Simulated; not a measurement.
An input:

```yaml
crystal:
  lattice:
    - [6.1354726861, 0.0, 0.0]
    - [0.0, 6.1354726861, 0.0]
    - [0.0, 0.0, 6.1354726861]
  atoms:
    - { symbol: Lu, position: [0.0, 1.0, 0.0] }
    - { symbol: Lu, position: [0.5, 0.5, 0.5] }
    - { symbol: Lu, position: [0.25, 1.0, 0.5] }
    - { symbol: Lu, position: [0.75, 0.0, 0.5] }
    - { symbol: Lu, position: [0.5, 0.25, 1.0] }
    - { symbol: Lu, position: [0.5, 0.75, 0.0] }
    - { symbol: Lu, position: [1.0, 0.5, 0.25] }
    - { symbol: Lu, position: [1.0, 0.5, 0.75] }
hamiltonian:
  xc: pbesol
  pseudopotentials:
    kind: paw
    paw:
      Lu: "pseudopotentials/Lu.paw"
basis:
  ecutwfc: 420
  fft_grid_basis: typed
kpoints:
  mp_grid: { grid: [6, 6, 6], shift: [0, 0, 0] }
magnetization:
  spin_polarized: false
scf:
  occupations: { method: fermi_dirac, width: 0.1 }
```

Terminal output

```
Warning: the record states the generating functional pbe (its physics header spells it `PBE`), which answers neither for hamiltonian.xc's functional nor for the pbesol family's — results may be inconsistent (PPs are generated against a specific XC)
Engine: dft, aarch64-unknown-linux-gnu
Pseudopotentials: kind: paw
Pseudopotential: Lu, paw, valence charge 25, recommended cutoff 420 eV (normal) 
Functional definition: PBEsol
  exchange = pbesol_x
  correlation = pbesol_c
Crystal: 8 atoms, lattice volume = 230.964 Å³
Basis set: ecut = 420 eV, 4553 PW (Γ)
Bands: 120, of which v1, the nominal top of the filled ones, is band 100 counted from 1 (99 counted from 0)
Symmetry: 48 space group operations
Space group: Pm-3n (ITA 223), of the structure as read, at distance tolerance 6.1e-5 Å
k-points: 20 of 216
Non-local potential: Lu, projectors of the file, l = 0: 3, l = 1: 2, l = 2: 2, l = 3: 3
PAW form: soft (Blöchl's): semilocal exchange-correlation on the pseudo side does not see the compensation charge
PAW frozen core: Lu, regenerated for the run's functional, and the local potential with it (the file was generated under x = pbe(κ = 0.804, μ = 0.2195149727645171), c = pbe(β = 0.06672455060314922))
PAW one-centre angular grid: Lu, 590 points (default); XC on 64 Gauss nodes
Initial density: superposition of atomic densities (neutral atoms: chi_scale 0, normalization atom), corrected by the library's trained network
Initial wavefunctions: pseudopotential atomic-orbital guess
Functional: x = pbesol(κ = 0.804, μ = 0.12345679012345678), c = pbesol(β = 0.046)
SCF iter   1: F=—  HF=-116889.801456 eV  |F-HF|=—  |Δ(HF+E_count)|=         —  Δρ=3.59e-3  dr2=4.67e-2  ethr=1.77e-3  ⟨swp⟩=6.0  Hψ=8733  notcnv=0  defer=7
SCF iter   2: F=—  HF=-116889.774155 eV  |F-HF|=—  |Δ(HF+E_count)|=   2.73e-2  Δρ=2.51e-3  dr2=2.15e-2  ethr=2.34e-5  ⟨swp⟩=3.1  Hψ=5352  notcnv=0  defer=15
SCF iter   3: F=—  HF=-116889.764864 eV  |F-HF|=—  |Δ(HF+E_count)|=   9.29e-3  Δρ=1.84e-3  dr2=1.26e-2  ethr=1.07e-5  ⟨swp⟩=3.0  Hψ=5402  notcnv=0  defer=15
SCF iter   4: F=—  HF=-116889.762608 eV  |F-HF|=—  |Δ(HF+E_count)|=   2.26e-3  Δρ=6.51e-4  dr2=1.08e-3  ethr=6.31e-6  ⟨swp⟩=2.0  Hψ=3802  notcnv=0  defer=17
SCF iter   5: F=—  HF=-116889.761926 eV  |F-HF|=—  |Δ(HF+E_count)|=   6.82e-4  Δρ=2.99e-4  dr2=1.32e-4  ethr=5.41e-7  ⟨swp⟩=2.0  Hψ=4454  notcnv=0  defer=16
SCF iter   6: F=—  HF=-116889.761826 eV  |F-HF|=—  |Δ(HF+E_count)|=   9.96e-5  Δρ=1.67e-4  dr2=4.74e-5  ethr=6.58e-8  ⟨swp⟩=3.0  Hψ=6150  notcnv=0  defer=16
SCF iter   7: F=—  HF=-116889.761567 eV  |F-HF|=—  |Δ(HF+E_count)|=   2.59e-4  Δρ=8.59e-5  dr2=1.18e-5  ethr=2.37e-8  ⟨swp⟩=3.0  Hψ=4539  notcnv=0  defer=16
SCF iter   8: F=—  HF=-116889.761569 eV  |F-HF|=—  |Δ(HF+E_count)|=   2.13e-6  Δρ=3.13e-5  dr2=1.36e-6  ethr=5.90e-9  ⟨swp⟩=3.0  Hψ=5263  notcnv=0  defer=15
SCF iter   9: F=—  HF=-116889.761564 eV  |F-HF|=—  |Δ(HF+E_count)|=   4.90e-6  Δρ=1.02e-5  dr2=1.87e-7  ethr=6.82e-10  ⟨swp⟩=3.6  Hψ=6433  notcnv=0  defer=16
SCF iter  10: F=—  HF=-116889.761564 eV  |F-HF|=—  |Δ(HF+E_count)|=   5.69e-7  Δρ=2.85e-6  dr2=1.69e-8  ethr=5.00e-11  ⟨swp⟩=4.9  Hψ=8479  notcnv=0
SCF iter  11: F=-116889.761564 eV  HF=-116889.761564 eV  |F-HF|=9.31e-10  |Δ(HF+E_count)|=   4.96e-8  Δρ=5.25e-7  dr2=4.96e-10  ethr=8.45e-12  ⟨swp⟩=4.3  Hψ=8056  notcnv=0
SCF 1 converged in 11 iterations: F = -116889.761564 eV  dr2 = 4.96e-10
SCF converged after 11 iterations
Free energy (F): -116889.761564 eV
Harris-Foulkes:  -116889.761564 eV  (|F-HF|=9.31e-10)
Internal energy: -116889.061968 eV  (E = F + TS)
E sigma→0 (E₀):  -116889.411766 eV
Entropy (-TS):   -0.699596 eV (-87.450 meV/atom)
Fermi energy:    13.812240 eV
--- Per-component energies (eV) ---
  E_band       = -26.478564
  E_kinetic    = 3350.420906
  E_local      = -53868.671123  (includes V_loc(G=0)·N_el)
  E_nonlocal   = 4661.279201
  E_hartree    = 22548.723036
  E_xc         = -1727.426568
  E_vxc        = -2054.092035  (∫ρ·V_xc dr)
  E_paw        = -58046.594755  (= ΣΔE_a)
  E_vpaw       = 2787.139566  (= ΣTr[D̂ρ^β])
  E_aug_tail   = 0.000283  (compensation charges beyond the density's cutoff)
  E_ewald      = -33816.330290
  E_core_change = 9.537341  (= ΣΔE_core)
  E_smearing   = -0.699596  (= −TS)
  E_closure    = 0.000000  (closes the sum)
  Σ components = -116889.761564   (vs F -116889.761564, Δ=0.00e0)
```

Command:

```sh
dft run input.yaml --threads 4 --pin off --max-ram 8192MiB --backend cpu --events-out ev --progress --plain --runs-dir out
```

On 4 threads of Arm Neoverse V1 (shared host) this took about 11 s of wall time and 44 s of CPU time, with 1 GiB at the peak.
